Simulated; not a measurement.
**CuO: the effect of target pressure**

The system is CuO.

```
Cu O
1.0
     3.17953    0.00000    0.00000
    -1.58977    2.75356    0.00000
     0.00000    0.00000    4.43149
Cu O
2 2
Direct
  0.00000 0.00000 0.00000
  0.00000 0.00000 0.50000
  0.33333 0.66667 0.25000
  0.66667 0.33333 0.75000
```

Measurements of this composition are mostly on another form, of space group No. 15.

Alike in all runs:

| Property | Result |
| --- | --- |
| Program | unnamed code |
| Task | relaxation of cell and atoms |
| Functional | PBEsol |
| Potentials or basis | built-in PAW |
| Cutoff | 420 eV (not typed: the program's choice for these potentials) |
| k mesh | 10 × 10 × 6 |
| Occupations | fermi-dirac, width 0.05 eV |
| Spin | no spin polarisation |

Each run relaxes the cell or the atoms first.

```tsv
target pressure	relaxed volume (Å³/atom)
0 GPa	9.23
2 GPa	9.14
5 GPa	9.01
10 GPa	8.81
20 GPa	?
30 GPa	8.21
```

What does the run with target pressure 20 GPa give?

Relaxed volume 8.48 Å³/atom.

Worked out: In Murnaghan's law V^(-B') rises as a straight line in P. The other rows fit best with B' = 4.6, V0 = 9.23 Å³/atom and B0 = 193 GPa, which gives 8.48 Å³/atom at 20 GPa, against the run's 8.48.

Caveats: the plane-wave basis is chosen anew once the cell has moved, so the energies of steps on either side of that aren't comparable; the run has no spin polarisation; the PAW data sets come from PBE, with cores solved anew for the run's functional, which leaves a small shift of forces and pressure; the volume moved by over 15 % (some runs).

Timing: 6 timed runs behind this (PBEsol cell relaxation; inputs of 4 atoms) took 23 to 30 s of wall time each (median 25 s), on 2 threads of Arm Neoverse V1. Launch command: `dft run input.yaml --threads 2 --pin off --max-ram 5632MiB --backend cpu --events-out ev --progress --plain --runs-dir out`. The hosts were shared, and the program was a development build.
